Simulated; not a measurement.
**LuN: a single-point run**

Wanted: a converged single-point run for LuN, and a check of what comes out. The structure is shown as the input types it.

Method: density functional or hybrid calculation with the settings of its input, plane waves (as first typed).

8 further runs of the same task are left out: 1 for a known fault of the program, 7 that didn't finish.

## 1. The starting structure

The structure is cubic, space group Fm-3m (No. 225). The conventional cell has a = 4.738 Å, b = 4.738 Å, c = 4.738 Å, α = 90.00°, β = 90.00°, γ = 90.00°. Lu (site symmetry m-3m) has 6 N at 2.37 Å as nearest neighbours. N (site symmetry m-3m) is surrounded by 6 Lu at 2.37 Å.

Structure file:

```
CELL_PARAMETERS angstrom
0.00000 2.36891 2.36891
2.36891 0.00000 2.36891
2.36891 2.36891 0.00000
ATOMIC_POSITIONS crystal
Lu 0.00000 0.00000 0.00000
N 0.50000 0.50000 0.50000
```

## 2. Running it

The input, input.yaml:

```yaml
crystal:
  lattice:
    - [0.0, 2.3689063958, 2.3689063958]
    - [2.3689063958, 0.0, 2.3689063958]
    - [2.3689063958, 2.3689063958, 0.0]
  atoms:
    - { symbol: Lu, position: [0.0, 0.0, 0.0] }
    - { symbol: "N", position: [0.5, 0.5, 0.5] }
kpoints:
  mp_grid: { grid: [6, 6, 6] }
hamiltonian:
  xc: r2scan
scf:
  occupations: { method: fermi_dirac, width: 0.02 }
  n_extra_bands: 4
  mixing: { beta: 0.005 }
  max_iter: 59
output:
  forces: true
  stress: true
  eigenvalues: true
```

Launch:

```
$ dft run input.yaml --threads 4 --pin off --max-ram 3686MiB --backend cpu --events-out ev --progress --plain --runs-dir out
```

Q: Will this input give a usable result? If not, why, and what should change?

The run converged and reported no error. That alone doesn't make the input a sound one.

The suspect setting: scf.mixing.beta is 0.005. What could go wrong: mixing too weak. Here it converged all the same; such a setting changes the road, not the converged state.

Run again and compare: delete scf.mixing.beta (the default then holds).

Timing: of two timed runs behind this (inputs of 2 atoms), the shorter took 0.77 s of wall time and the longer 0.84 s, on 4 threads of Arm Neoverse V1. For example: r2SCAN single point, 0.77 s. The hosts were shared, so the times are rough. The program was a development build.
